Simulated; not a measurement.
# ZrP (P6_3/mmc, relaxed from a wurtzite start): equation of state

One table from this session's results is given with a row withheld; the runs are named, their logs left out.

Method: DFT PBE, scalar-relativistic, plane waves, PAW.

2 further runs of the same task are left out: 2 that didn't finish. Runs told in other sessions of the task aren't counted.

## The structure to begin with

It takes space group P6_3/mmc (No. 194, hexagonal). The conventional cell has a = 4.468 Å, b = 4.468 Å, c = 5.206 Å, α = 90.00°, β = 90.00°, γ = 120.00°. Zr (site symmetry -6m2) is surrounded by 5 P at 2.58 to 2.60 Å. P (site symmetry -6m2) has 5 Zr at 2.58 to 2.60 Å in its first shell of neighbours.

Structure file:

```
Zr P
1.0
     4.46825    0.00000    0.00000
    -2.23413    3.86962    0.00000
     0.00000    0.00000    5.20611
Zr P
2 2
Direct
  0.66667 0.33333 0.06260
  0.33333 0.66667 0.56260
  0.66667 0.33333 0.56260
  0.33333 0.66667 0.06260
```

This cell comes from an earlier session at PBE: 22.504 Å³/atom at 0.00 GPa, on a 10×10×8 mesh.

Volume factors to run: 0.980, 1.020, 0.960, 1.040, 1.070, 1.100, 0.945.

The first run:

Input file input.yaml:

```yaml
crystal:
  lattice:
    - [4.4382641151, 0.0, 0.0]
    - [-2.2191320575, 3.8436494723, 0.0]
    - [0.0, 0.0, 5.1711654172]
  atoms:
    - { symbol: Zr, position: [0.6666666667, 0.3333333333, 0.0626] }
    - { symbol: Zr, position: [0.3333333333, 0.6666666667, 0.5626] }
    - { symbol: P, position: [0.6666666667, 0.3333333333, 0.5626] }
    - { symbol: P, position: [0.3333333333, 0.6666666667, 0.0626] }
basis:
  ecutwfc: 420
  ecutrho_ratio: 4
kpoints:
  mp_grid: { grid: [10, 10, 8] }
hamiltonian:
  xc: pbe
scf:
  occupations: { method: gaussian, width: 0.05 }
output:
  forces: true
  stress: true
  eigenvalues: true
relax:
  f_tol: 0.01
  max_steps: 40
  cell: { stress_tol: 0.1, fix: [volume] }
```

On the command line:

```bash
$ dft run input.yaml --threads 2 --pin off --max-ram 2662MiB --backend cpu --events-out ev --progress --plain --runs-dir out
```

Among the steps run: Volume × 0.980; Scaling the volume by 1.020; Volume × 0.960; Volume × 1.040; At 1.070 of the relaxed volume; Volume × 1.100; At 0.945 of the relaxed volume.

One table of the session follows, with a row left open; its other results are not shown here.

It belongs to the step «The fit». 

```
volume (Å³/atom)  energy (meV/atom)  pressure (GPa)
          21.266              24.16            6.56
          21.604              12.44            4.58
          22.054               3.00            2.17
          22.504               0.00            0.00
          22.954                  ?               ?
          23.404              10.94           -3.75
          24.079              31.85           -6.10
          24.754              61.95           -8.11
```

Estimate the missing values for volume (Å³/atom) = 22.954.

Worked estimate for «energy (meV/atom)». A straight line through the neighbours (22.504, 0.00) and (23.404, 10.94) gives 0.00 + (10.94 − 0.00) × (22.954 − 22.504) / (23.404 − 22.504) = 5.47; a parabola fitted to 4 rows on both sides gives 2.94.

The run gave: energy (meV/atom): 2.84; pressure (GPa): -1.97. In «energy (meV/atom)» the line misses by +2.63 and the parabola by +0.10.

Wall time of the runs with 4 atoms in the input, where recorded: PBE fixed-volume relaxation (7 runs), 12 to 17 s each; PBE single point, 35 s. They ran on 2 threads of Arm Neoverse V2. This isn't a like-for-like benchmark. The hosts were shared with other jobs. The program was a development build.
